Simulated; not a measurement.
Computed with DFT PBE, scalar-relativistic, plane waves, PAW. Cutoff 420 eV, Γ-centred meshes of about 0.25 Å⁻¹ or finer for metals and 0.3 Å⁻¹ for insulators (2π included), Gaussian smearing. No spin polarisation.

Temperature and zero-point effects are left out.

Compare these two cells of Hf4B3, each relaxed at this level.

1. Space group I4/mmm (No. 139), tetragonal, a = 4.794 Å, c = 9.594 Å. Hf on a site of symmetry mmm has 4 B at 2.40 Å; Hf on a site of symmetry 4mm has 5 B at 2.37–2.40 Å; around B on a site of symmetry -4m2 lie 6 Hf at 2.40 Å; around B on a site of symmetry 4/mmm lie 6 Hf at 2.37–2.40 Å.

2. Space group I-43d (No. 220), cubic, a = 7.453 Å. Hf has 3 B at 2.39 Å, 3 B at 2.79 Å and 3 Hf at 2.99 Å; B is surrounded by 4 Hf at 2.39 Å and 4 Hf at 2.79 Å.

Question: Which would you expect to be lower, and how large is the difference?

Answer: Cell 2 is lower, by 13 meV/atom. Cell 1 has space group I4/mmm (No. 139), 15.8 Å³/atom and no gap on its mesh; cell 2 has space group I-43d (No. 220), 14.8 Å³/atom and no gap. Counting B atoms around Hf (those within 1.25 times the shortest such distance or 1.15 times the sum of covalent radii; a plus sign parts nearer from farther groups; a slash parts the counts of unlike sites), cell 1 has Hf 4/5 and cell 2 has Hf 3+3. The denser one is the lower, and pressure would at first widen the difference. Both come from trial cells of a structure search, whose lowest cell (P-3m1, 14.5 Å³/atom) lies 203 meV/atom below the lower of the two.

For metals, differences of a few meV/atom aren't resolved. These runs have no spin–orbit coupling, which can matter for Hf. Cells relaxed within their symmetry can be saddle points. Some candidate types were left out of the draw beforehand, so a known form may be missing.

The small preference for the cubic cell looks like a balance between two kinds of bonding. The tetragonal cell resembles rock salt with ordered boron vacancies, and keeps its Hf–B contacts uniformly short. The cubic cell, an anti-Th3P4 arrangement, has fewer short Hf–B contacts, and those at 2.79 Å are weak. In return it packs more densely and brings Hf atoms to 2.99 Å, closer than in the elemental metal. Overlap between Hf 5d states probably compensates for the lost Hf–B bonding.

Neither cell has B–B bonds, which is unusual for a boride of this metal. Boron has fewer valence electrons than carbon or nitrogen and is less suited to isolated interstitial sites; it tends to form chains or layers instead. This may be why the P-3m1 cell lies so much lower, though its bonding isn't described. The 13 meV/atom therefore ranks two unfavourable arrangements and doesn't identify a ground state. Whether any Hf4B3 phase would survive decomposition into hafnium and HfB2 remains untested.

Time and hardware: 3 of the runs behind this (PBE cell relaxation; inputs of 7 to 14 atoms) needed 2.7 to 3.7 min of wall time each, on one thread of AMD EPYC 7R43 (Zen 3). Launch command: `dft run input.yaml --threads 1 --pin off --max-ram 2560MiB --backend cpu --events-out ev --progress --plain --runs-dir out`. The hosts were shared with other jobs. The program was a development build.
